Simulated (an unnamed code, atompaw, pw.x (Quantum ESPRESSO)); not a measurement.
## pw.x on bcc W: one setting changed

Potential: PAW, atompaw 4.2.0.5, PBE; core [Kr] 4d10 4f14, reference 5s2 5p6 5d4 6s2 6p0; waves: 5s (bound); 6s (bound); 5p (bound); 6p (bound, empty); 5d (bound); 5d channel at 2.65 Ry; local part: ultrasoft scheme with l = 3 at 0 Ry, radius 2.25 bohr; core correction: smooth core density matched at 1.80 bohr; augmentation: besselshape compensation charge, radius 2.20 bohr; PAW radius 2.70 bohr; waves and projectors: bloechl.

The reference run (k-mesh 14³, cutoffs 45/450 Ry, Fermi–Dirac 0.01 Ry, mixing_beta 0.4, conv_thr 1e-9, no spin) gives -0.22 GPa at 16.130 Å³/atom, where all-electron LAPW gives 0.30 GPa. This run, with its own iteration cap, changes ecutwfc to 3, a wrong or extreme entry chosen on purpose.

```
&control
  calculation='scf', prefix='x', pseudo_dir='./', outdir='./tmp', tstress=.true., disk_io='none'
/
&system
  ibrav=0, nat=1, ntyp=1, ecutwfc=3, ecutrho=450, nbnd=15,
  occupations='smearing', smearing='fd', degauss=0.01
/
&electrons
  conv_thr=1e-09, mixing_beta=0.4, electron_maxstep=70
/
ATOMIC_SPECIES
W 1.0 W.UPF
CELL_PARAMETERS angstrom
  -1.59168867 1.59168867 1.59168867
  1.59168867 -1.59168867 1.59168867
  1.59168867 1.59168867 -1.59168867
ATOMIC_POSITIONS crystal
W 0.0000 0.0000 0.0000
K_POINTS automatic
14 14 14 0 0 0
```

```bash
pw.x < W.scf.in > W.scf.out
```

Question: How does the run end?

Answer: It stops with "memory_report: more bands than PWs!".

```
Message from routine setup:
     using ibrav=0 with symmetry is DISCOURAGED, use correct ibrav instead
     lattice parameter (alat)  =       5.2098  a.u.
     unit-cell volume          =     108.8506 (a.u.)^3
     number of electrons       =        14.00
     number of Kohn-Sham states=           15
     kinetic-energy cutoff     =       3.0000  Ry
     charge density cutoff     =     450.0000  Ry
     scf convergence threshold =      1.0E-09
     Exchange-correlation= SLA PW PBX PBC
     number of k points=   104  Fermi-Dirac smearing, width (Ry)=  0.0100
     Error in routine memory_report (1):
     more bands than PWs!
```

The run took about 0.5 s on one core of a shared host (AMD EPYC 9R45 96-Core Processor, 96 threads, 376 GiB, load 20).

The version of Quantum ESPRESSO was 7.5.
